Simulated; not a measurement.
Method: DFT PBE, scalar-relativistic, plane waves, PAW. Cutoff 420 eV, Γ-centred meshes of about 0.25 Å⁻¹ or finer for metals and 0.3 Å⁻¹ for insulators (2π included), Gaussian smearing. No spin polarisation.

All energies are static (0 K, no zero-point motion).

Compare these two cells of Cd3N2, each relaxed at this level.

A.

```
Cd N
1.0
     6.45866    0.00000    0.00000
    -3.22933    5.59336    0.00000
     0.00000    0.00000    4.00755
Cd N
3 2
Direct
  0.50000 0.00000 0.00000
  0.00000 0.50000 0.00000
  0.50000 0.50000 0.00000
  0.00000 0.00000 0.63846
  0.00000 0.00000 0.36154
```

B.

```
Cd N
1.0
     9.65018    0.00000    0.00000
    -4.82509    8.35730    0.00000
     0.00000    0.00000    4.24153
Cd N
3 2
Cartesian
  1.6573 4.6147 0.0000
  0.0000 7.4852 0.0000
  -1.6573 4.6147 0.0000
  4.8251 2.7858 1.5691
  4.8251 2.7858 2.6725
```

Problem. Which is lower in energy, and by how much?

Solution. A is lower, by 67 meV/atom. A has space group P6/mmm (No. 191), 29.0 Å³/atom and no gap on its mesh; B has space group P-6m2 (No. 187), 68.4 Å³/atom and a gap of 1.25 eV. Counting N atoms around Cd (those within 1.25 times the shortest such distance or 1.15 times the sum of covalent radii; a plus sign parts nearer from farther groups; the shortest distance is added where it is long for a bond), A has Cd 4+4 from 3.5 Å and B has Cd 2+2 from 4.0 Å. A and B both hold N–N pairs as short as in free N₂ molecules. Even the lower one lies +0.31 eV/atom against the reference forms of the elements (uncorrected), so neither is stable at this level. Both come from trial cells of a structure search, whose lowest cell (C2/m, 28.1 Å³/atom) lies 24 meV/atom below the lower of the two.

No dispersion correction is applied, so the spacing and binding between layers, chains or molecules are poorly described (P6/mmm, P-6m2), and this can change margins and order among such cells. Kohn–Sham gaps at this level usually fall short of measured ones. Trial moments fell under 0.15 μB along the way in P6/mmm; another start might hold them. A has imaginary phonons (to 41i cm⁻¹ on its k mesh, which matters in a metal), so it may be a saddle point. A kick in its own cell came back all the same. Other cells relaxed within their symmetry can be saddle points. Some types were kept out of the candidates beforehand, so the set may lack a known form.

Wall times, where recorded: PBE single point (2 runs, 5 atoms), 12 to 13 s each on one thread; PBE cell relaxation (3 runs, 5 to 10 atoms), 51 s to 3.8 min each on 1 to 4 threads; PBE phonon run, 2.5 min on 3 threads. They ran on Intel Xeon Platinum 8375C (Ice Lake). Launch command of the longest: `dft run input.yaml --threads 4 --pin off --max-ram 10240MiB --backend cpu --events-out ev --progress --plain --runs-dir out`. This isn't a like-for-like benchmark. The hosts were shared with other jobs. The program was a development build.
